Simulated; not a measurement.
All numbers below come from DFT PBE, scalar-relativistic, plane waves, PAW. All cells share a 420 eV cutoff and Γ-centred k meshes spaced at most about 0.3 Å⁻¹ (about 0.25 or finer for metals, 2π included). No spin polarisation.

Each guess is relaxed in cell and atoms at zero pressure, on a coarse mesh first where it starts far from rest and then on a converged one. The steps can't lower the symmetry of the start, but it can rise. Energies are static (0 K, no zero-point motion).

Two unrelaxed guesses for La2Hf2O:

A.

```xyz
5
Lattice="4.4370 0.0000 0.0000 0.0000 4.4370 0.0000 0.0000 0.0000 5.9028" Properties=species:S:1:pos:R:3 pbc="T T T"
La    0.0000    0.0000    0.0000
La    2.2185    2.2185    0.0000
Hf    0.0000    2.2185    2.9514
Hf    2.2185    0.0000    2.9514
O     2.2185    2.2185    2.9514
```

B.

```xyz
5
Lattice="2.0513 -7.2460 0.0000 2.0513 7.2460 0.0000 0.0000 0.0000 3.7281" Properties=species:S:1:pos:R:3 pbc="T T T"
La    2.0513   -2.0483    1.8641
La    2.0513    2.0483    1.8641
Hf    2.0513   -4.3330    0.0000
Hf    2.0513    4.3330    0.0000
O     0.0000    0.0000    0.0000
```

Question: Where do they end, and which end is lower?

Answer: A ends lower, by 0.31 eV/atom. A: P4/mmm at 23.2 Å³/atom → P4/mmm at 22.3 Å³/atom; B: Cmmm at 22.2 Å³/atom → Cmmm at 29.0 Å³/atom. Counting Hf or La atoms around O (for each partner element, those within 1.25 times its shortest distance or 1.15 times the sum of covalent radii, where it is the nearest in units of that sum or under 1.3), the end of A has O 6 and the end of B has O 2. End of A. Conventional cell: a = 4.542 Å, c = 5.415 Å. La on its first site has 4 La at 3.21 Å, 8 Hf at 3.53 Å, 8 O at 4.20 Å and 4 La at 4.54 Å; Hf is surrounded by 2 O at 2.27 Å, 4 Hf at 3.21 Å and 8 La at 3.53 Å; O has 4 Hf at 2.27 Å and 2 La at 2.71 Å; 1 more site not described. End of B. Conventional cell: a = 4.866 Å, b = 12.072 Å, c = 4.935 Å. La is surrounded by 6 Hf at 3.35–3.47 Å, 3 La at 3.47–3.56 Å and 4 O at 3.90 Å; Hf is surrounded by 1 O at 1.99 Å, 2 Hf at 3.18 Å and 6 La at 3.35–3.47 Å; around O lie 2 Hf at 1.99 Å and 8 La at 3.90 Å.

Ends held by symmetry can be saddle points. These runs have no spin–orbit coupling, which can matter for Hf.
